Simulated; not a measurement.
Input

```yaml
crystal:
  lattice:
    - [14.0, 0.0, 0.0]
    - [0.0, 14.4, 0.0]
    - [0.0, 0.0, 14.8]
  atoms:
    - { symbol: Ca, position: [0.5, 0.5, 0.5], spin: 0.01 }
  symmetry: { detect: false, time_reversal: true }
hamiltonian:
  xc: r2scan
  pseudopotentials:
    kind: paw
    paw:
      Ca: "pseudopotentials/Ca.paw"
basis:
  ecutwfc: 500
  fft_grid_basis: typed
kpoints:
  mp_grid: { grid: [1, 1, 1], shift: [0, 0, 0] }
magnetization:
  spin_polarized: true
scf:
  occupations: { method: fermi_dirac, width: 0.01 }
output:
  write_density: true
  write_potential: true
  elf: true
  volumetric_format: npy
```

Terminal output

```
Engine: dft, x86_64-unknown-linux-gnu
Pseudopotentials: kind: paw
Pseudopotential: Ca, paw, valence charge 10, recommended cutoff 500 eV (meta_gga) 
Functional definition: r2SCAN
  parameter k0 = 0.174
  parameter k1 = 0.065
  parameter a1 = 4.9479
  exchange = r2scan_x(k0 = k0, k1 = k1, a1 = a1)
  correlation = r2scan_c
Crystal: 1 atoms, lattice volume = 2983.680 Å³
Basis set: ecut = 500 eV, 75747 PW (Γ), exchange–correlation on 432×432×432 points (64 copies of the dense FFT grid, shifted against one another)
Bands: 10, of which v1, the nominal top of the filled ones, is band 5 counted from 1 (4 counted from 0)
Symmetry: 1 space group operations
k-points: 1
Non-local potential: Ca, projectors of the file, l = 0: 3, l = 1: 2, l = 2: 2
PAW form: soft (Blöchl's): semilocal exchange-correlation on the pseudo side does not see the compensation charge
PAW frozen core: Ca, regenerated for the run's functional (the file was generated under x = pbe(κ = 0.804, μ = 0.2195149727645171), c = pbe(β = 0.06672455060314922))
PAW one-centre angular grid: Ca, 302 points (default); XC on 160 Gauss nodes
Initial density: superposition of atomic densities (neutral atoms: chi_scale 0, normalization atom)
Starting moments: Σ|m| = 0.01 μB on 1 of 1 site
Initial wavefunctions: pseudopotential atomic-orbital guess
Functional: x = r2scan, c = r2scan; τ floored in thin density (d = 2e-4 eV/Å³)
iter 1 solved again at ethr=7.92e-5 eV; its pass at ethr=3.10e-3 eV (dr2=7.92e-3 eV) is discarded
SCF iter   1: F=—  HF=-1819.591222 eV  |F-HF|=—  |Δ(HF+E_count)|=         —  Δρ=2.99e-4 (↑2.99e-4 ↓2.41e-4)  dr2=8.92e-3  dr2_τ=2.80e-4  dr2_m=4.83e-5  M=0.000 μB ∫|m|=0.000 μB  β_m=0.30  ethr=7.92e-5  ⟨swp⟩=2.0  Hψ=288  notcnv=0
spin=Collinear: Resta preconditioning applied to the charge; magnetization (m = ρ↑ − ρ↓) channel mixes plain (no charge-response kernel on spin).
SCF iter   2: F=—  HF=-1819.590986 eV  |F-HF|=—  |Δ(HF+E_count)|=   2.36e-4  Δρ=1.82e-4 (↑1.82e-4 ↓1.45e-4)  dr2=3.58e-3  dr2_τ=3.52e-5  dr2_m=2.45e-5  M=0.000 μB ∫|m|=0.000 μB  β_m=0.30  ethr=7.92e-5  ⟨swp⟩=4.0  Hψ=46  notcnv=0  κ⁻¹=1.0e0(r=1)
SCF iter   3: F=—  HF=-1819.590392 eV  |F-HF|=—  |Δ(HF+E_count)|=   5.94e-4  Δρ=5.52e-5 (↑3.23e-5 ↓5.52e-5)  dr2=1.47e-4  dr2_τ=1.14e-5  dr2_m=1.24e-5  M=0.000 μB ∫|m|=0.000 μB  β_m=0.30  ethr=3.58e-5  ⟨swp⟩=4.0  Hψ=58  notcnv=0  κ⁻¹=5.7e-3(r=2)
SCF iter   4: F=—  HF=-1819.590611 eV  |F-HF|=—  |Δ(HF+E_count)|=   2.19e-4  Δρ=2.73e-5 (↑2.73e-5 ↓2.09e-5)  dr2=3.96e-5  dr2_τ=1.77e-6  dr2_m=6.20e-6  M=0.000 μB ∫|m|=0.000 μB  β_m=0.30  ethr=1.47e-6  ⟨swp⟩=3.0  Hψ=44  notcnv=0  κ⁻¹=2.5e-4(r=3)
SCF iter   5: F=—  HF=-1819.590697 eV  |F-HF|=—  |Δ(HF+E_count)|=   8.61e-5  Δρ=1.20e-5 (↑9.79e-6 ↓1.20e-5)  dr2=1.67e-6  dr2_τ=9.68e-8  dr2_m=3.15e-6  M=0.000 μB ∫|m|=0.000 μB  β_m=0.30  ethr=3.96e-7  ⟨swp⟩=2.5  Hψ=39  notcnv=0  κ⁻¹=7.0e-6(r=4)
...
WARN: The output density's exchange-correlation potential varies sharply where the density is thin. Do not read a vacuum level from v_tot or v_xc, or from such a field of the output density. On a cell that repeats whose density bears no net charge and no dipole along the vacuum's axis use v_es (v_loc + v_h of the components); under efield.dipole_correction with no amplitude use v_es + v_field, which holds any external_charges[].barrier, or the levels of the report's work_function block, which leave it out; under a non-zero efield.amplitude the vacuum is tilted and has no level; on a cell that repeats and bears such a dipole with no correction it is tilted too, and efield.dipole_correction with no amplitude gives each side of its ramp a level where efield: is served; in a cell that repeats whose density bears a net charge (total_charge, or a fill off its count) it is curved and has none; of a slab under crystal.periodic whose density bears no net charge use v_es, which has a level on each side, short of where the two are joined; of another it falls or rises all the way out and has none; of a slab beside external_charges read slab_vacuum_level instead, which it has where they leave it neutral. The grid or the basis barely resolves most such structure, and the values can differ between equally converged runs; as a rule a tighter scf.convergence.dr2_threshold does not remove it. Where the density itself ripples (under the LDA too) a higher basis.ecutwfc lessens it. The files hold the spikes' plane waves up to the density's cutoff. Files: v_tot_of_output_density and the like, and their columns of v_z.tsv (output.write_potential); v_xc_of_output_density and the like, and their columns of v_comp_z.tsv (output.write_potential_components). Measured: with its Gaussian average of σ = 0.25 Å subtracted twice, the exchange-correlation potential is over 0.1 eV at 526620 of the grid points where the equally averaged density (valence and model cores) is under 1e-3 e/Å³, and 11.6 eV at the most among them, at an averaged density of 8.6e-5 e/Å³. The input density's (outcome.potential() and, of a run that writes arrays, v_tot and v_xc) is over 0.1 eV, so measured, at 526733 points of its own thin density, 11.6 eV at the most. See output.write_potential in the manual, Limitations
this state was not tested for a lower state beside it, because the mixer in use, unlike msr1, does not test its closes by its own steps (another_mixer; see scf.mixing.algorithm and scf.lower_state_search)
SCF converged after 11 iterations
Magnetization: 0.0000 μB (5.0000 up, 5.0000 down)
Absolute magnetization: 0.0000 μB (∫|ρ↑−ρ↓|, with the PAW one-centre terms)
Spin contamination: 0.0000 ħ² per cell (⟨S²⟩ above its minimum at these occupations)
Per-site moments (μB) at R_I (Å): [(2.3692905993860486e-8, 5.775)]
Free energy (F): -1819.590699 eV
Harris-Foulkes:  -1819.590699 eV  (|F-HF|=8.03e-11)
Internal energy: -1819.590699 eV  (E = F + TS)
E sigma→0 (E₀):  -1819.590699 eV
Fermi energy:    -2.613375 eV
--- Per-component energies (eV) ---
  E_band       = -277.645437
  E_kinetic    = 269.777824
  E_local      = -1656.890219  (includes V_loc(G=0)·N_el)
  E_nonlocal   = 63.322322
  E_hartree    = 641.178881
  E_xc         = -131.572312
  E_vxc        = -187.059125  (∫ρ·V_xc dr)
  E_paw        = -863.399945  (= ΣΔE_a)
  E_vpaw       = -60.992864  (= ΣTr[D̂ρ^β])
  E_aug_tail   = -0.000004  (compensation charges beyond the density's cutoff)
  E_vtau       = 11.838848  (kinetic-family band-sum trace: ∫τ·v_τ [+ j·A + Jᵃ·Aᵃ] dr)
  E_ewald      = -141.786580
  E_core_change = -0.220665  (= ΣΔE_core)
  E_smearing   = -0.000000  (= −TS)
  E_closure    = -0.000000  (closes the sum)
  Σ components = -1819.590699   (vs F -1819.590699, Δ=0.00e0)
--- Band table (eV) ---
  k-point 0 ↑: bands = ["-48.7643", "-28.7915", "-28.7915", "-28.7915", "-3.6840", "-1.5271", "-1.5269", "-1.5265", "-1.5265", "-1.5265"]
  k-point 0 ↓: bands = ["-48.7643", "-28.7915", "-28.7915", "-28.7915", "-3.6840", "-1.5271", "-1.5269", "-1.5265", "-1.5265", "-1.5265"]
```

Command:

```sh
dft run input.yaml --threads 4 --pin off --max-ram 10240MiB --backend cpu --events-out ev --progress --plain --runs-dir out
```

On 4 threads of Intel(R) Xeon(R) 6975P-C (Granite Rapids) (shared host) this took about 330 s of wall time and 1300 s of CPU time, with 5.4 GiB at the peak.
